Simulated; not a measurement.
## Structure search for TaAl2N3

These are results of DFT PBE, scalar-relativistic, plane waves, PAW, not measurements. All cells share a 420 eV cutoff and Γ-centred k meshes spaced at most about 0.3 Å⁻¹ (about 0.25 or finer for metals, 2π included). No spin polarisation.

The zero of energy is the elements' standard structures at the same level (N₂ as a molecule); no fitted shifts are applied.

Temperature and zero-point effects are left out. The comparison covers the computed candidates alone. Spin–orbit coupling, which can matter for Ta, is left out. Kohn–Sham gaps at this level usually fall short of measured ones.

Invented guesses were relaxed alike, and ends that match in structure were merged. ΔE counts from the first row. Coordination counts N atoms around Al and Ta (those within 1.25 times the shortest such distance or 1.15 times the sum of covalent radii). The ends were matched against large subsets of the Crystallography Open Database and the Materials Project, so a missing match doesn't prove that a structure is unreported.

| # | reached from | type and space group | atoms | Å³/atom | coordination | ΔE (meV/atom) | gap on mesh (eV) | in databases |
| --- | --- | --- | --- | --- | --- | --- | --- | --- |
| 1 | a relaxed cell, shaken at random and relaxed again | R3m (No. 160) | 6 | 9.3 | Ta 6, Al 6 | 0 | 1.68 | no match |
| 2 | Ta and Al ordered on rock salt sites | P-3m1 (No. 164) | 6 | 9.2 | Ta 6, Al 6 | 91 | 0.00 | no match |
| 3 | Ta and Al ordered on nickel arsenide sites | P-6m2 (No. 187) | 12 | 9.4 | Ta 6, Al 6 | 168 | 0.00 | no match |
| 4 | Ta and Al ordered on nickel arsenide sites | P6_3/mmc (No. 194) | 12 | 9.4 | Ta 6, Al 6 | 193 | 0.00 | no match |
| 5 | Ta and Al ordered on rock salt sites | I4/mmm (No. 139) | 6 | 9.5 | Ta 6, Al 6 | 287 | 0.00 | no match |
| 6 | Ta and Al ordered on tungsten carbide sites | P-6m2 (No. 187) | 6 | 9.7 | Ta 6, Al 6 | 398 | 0.33 | no match |
| 7 | Ta and Al ordered on tungsten carbide sites | P-62m (No. 189) | 6 | 9.9 | Ta 6, Al 6 | 565 | 0.00 | no match |
| 8 | Ta/Al ordered on a cell of TaN | P-62m (No. 189) | 6 | 10.5 | Ta 3, Al 6 | 584 | 0.00 | no match |
| 9 | Ta/Al ordered on a cell of TaN | P6/mmm (No. 191) | 6 | 9.9 | Ta 6, Al 6 | 953 | 0.00 | no match |

The lowest: Space group R3m (No. 160), trigonal, a = 2.915 Å, c = 22.699 Å. Around Ta lie 6 N at 2.22–2.23 Å, 1 Al at 2.66 Å, 6 Ta at 2.91 Å and 3 Al at 3.07 Å; Al on its first site is surrounded by 6 N at 2.01–2.07 Å, 9 Al at 2.88–2.91 Å and 3 Ta at 3.07 Å; Al on its second site has 6 N at 2.03–2.08 Å and 1 Ta at 2.66 Å; N on its first site has 6 Al at 2.03–2.07 Å; N on its second site has 3 Al at 2.01 Å and 3 Ta at 2.23 Å; 1 more site not described. Its energy over the elements is −1.146 eV/atom. Whether it is stable depends on the other phases of the system, which aren't compared here. An observed structure of this formula, if there is one, may be missing.

```cif
data_structure
_symmetry_space_group_name_H-M 'R3m:H'
_symmetry_Int_Tables_number 160
_cell_length_a 2.9149
_cell_length_b 2.9149
_cell_length_c 22.6992
_cell_angle_alpha 90.000
_cell_angle_beta 90.000
_cell_angle_gamma 120.000
_cell_volume 167.03
loop_
_atom_site_label
_atom_site_type_symbol
_atom_site_symmetry_multiplicity
_atom_site_Wyckoff_symbol
_atom_site_fract_x
_atom_site_fract_y
_atom_site_fract_z
_atom_site_occupancy
Ta1 Ta 3 a 0.33333 0.66667 0.19508 1
Al1 Al 3 a 0.66667 0.33333 0.30814 1
Al2 Al 3 a 0.33333 0.66667 0.07785 1
N1 N 3 a 0.66667 0.33333 0.02798 1
N2 N 3 a 0.00000 0.00000 0.25943 1
N3 N 3 a 0.00000 0.00000 0.13142 1
```

The second: Space group P-3m1 (No. 164), trigonal, a = 2.898 Å, c = 7.616 Å. Around Ta lie 6 N at 2.25 Å, 6 Ta at 2.90 Å and 6 Al at 3.12 Å; Al has 6 N at 2.02–2.05 Å, 9 Al at 2.89–2.90 Å and 3 Ta at 3.12 Å; around N on a site of symmetry 3m lie 3 Al at 2.02 Å and 3 Ta at 2.25 Å; N on a site of symmetry -3m has 6 Al at 2.05 Å. Counting N atoms around Al and Ta, the first and the second both have Ta 6, Al 6. Shaken at random and relaxed again, row 6 falls into row 1, 0.40 eV/atom lower, so it is a saddle point or a shallow minimum. Cells without such a test can be saddle points.

```
Ta Al N
1.0
     2.89794    0.00000    0.00000
    -1.44897    2.50969    0.00000
     0.00000    0.00000    7.61612
Ta Al N
1 2 3
Cartesian
  0.0000 0.0000 3.8081
  1.4490 0.8366 1.1770
  0.0000 1.6731 6.4391
  1.4490 0.8366 5.3054
  0.0000 0.0000 0.0000
  0.0000 1.6731 2.3107
```

Some structure types and database cells were kept out of the candidates from the start, so a known form may be missing.
